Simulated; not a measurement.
# LaI₂ under several functionals and dispersion corrections (calculated)

Starting cell:

```
CELL_PARAMETERS angstrom
-1.95732 1.95732 7.01127
1.95732 -1.95732 7.01127
1.95732 1.95732 -7.01127
ATOMIC_POSITIONS crystal
La 0.00000 0.00000 0.00000
I 0.36551 0.36551 0.00000
I 0.63449 0.63449 0.00000
```

Plane waves and PAW, scalar-relativistic (no spin–orbit coupling), 8×8×8 k-mesh. No spin polarisation. In the setting of the table the starting cell (space group I4/mmm) has 7.538 × 7.538 × 7.538 Å, angles 149.9 / 149.9 / 43.1°. Each functional was followed to zero pressure with shape and atoms relaxed, then fitted over four more volumes within ±4 % of it.

Problem. What cell, stiffness and gap does each give?

Solution. 
```
       functional  V0 (Å³/atom)                                                   cell  B0 (GPa)  B′ from the pressures               gap on the mesh  cutoff (eV)
    BLYP + D3(BJ)         34.55  7.252 × 7.252 × 7.252 Å, angles 148.5 / 148.5 / 45.1°        31                      –  zero (metallic on this mesh)          420
     PBE + D3(BJ)         34.70  7.369 × 7.369 × 7.369 Å, angles 149.3 / 149.3 / 44.0°        23                      –  zero (metallic on this mesh)          420
rPW86-PBE + rVV10         36.68  7.498 × 7.498 × 7.498 Å, angles 149.3 / 149.3 / 44.0°        24                      –  zero (metallic on this mesh)          420
```

The volumes span 6.2 %, from BLYP + D3(BJ) to rPW86-PBE + rVV10. The stiffness doesn't follow the volume steadily: stiffest BLYP + D3(BJ) (31 GPa at 34.55 Å³/atom), softest PBE + D3(BJ) (23 GPa at 34.70 Å³/atom), yet rPW86-PBE + rVV10 is stiffer than PBE + D3(BJ) in a larger cell (24 against 23 GPa). B′ is left blank where a third-order fit to these five points leaves it in doubt. Pairwise dispersion terms leave out the screening by a metal's electrons, and so tend to pull metals in too far. Of 5 runs of this kind 2 are left out: 2 are in doubt (a loose fit, a gap or moment that comes and goes along the fit, no cell at zero pressure, a state that may not be the lowest or a known fault).

Caveats: the cell was built on a prototype listed for this compound, which may not be its ambient form.

Points behind the fit for rPW86-PBE + rVV10:

```
V (Å³/atom)  E − Emin (meV/atom)  P (GPa)
     35.145                 5.45     1.22
     35.877                 1.39     0.60
     36.609                 0.00     0.03
     37.341                 0.85    -0.41
     38.073                 3.55    -0.77
```

Run times: 18 of the runs behind this (inputs of 3 atoms) needed 8.1 to 14 s of wall time each (median 11 s), on 4 threads of Arm Neoverse V2. Launch command: `dft run input.yaml --threads 4 --pin off --max-ram 6144MiB --backend cpu --events-out ev --progress --plain --runs-dir out`. The hosts were shared, so the times are rough. The program was a development build.
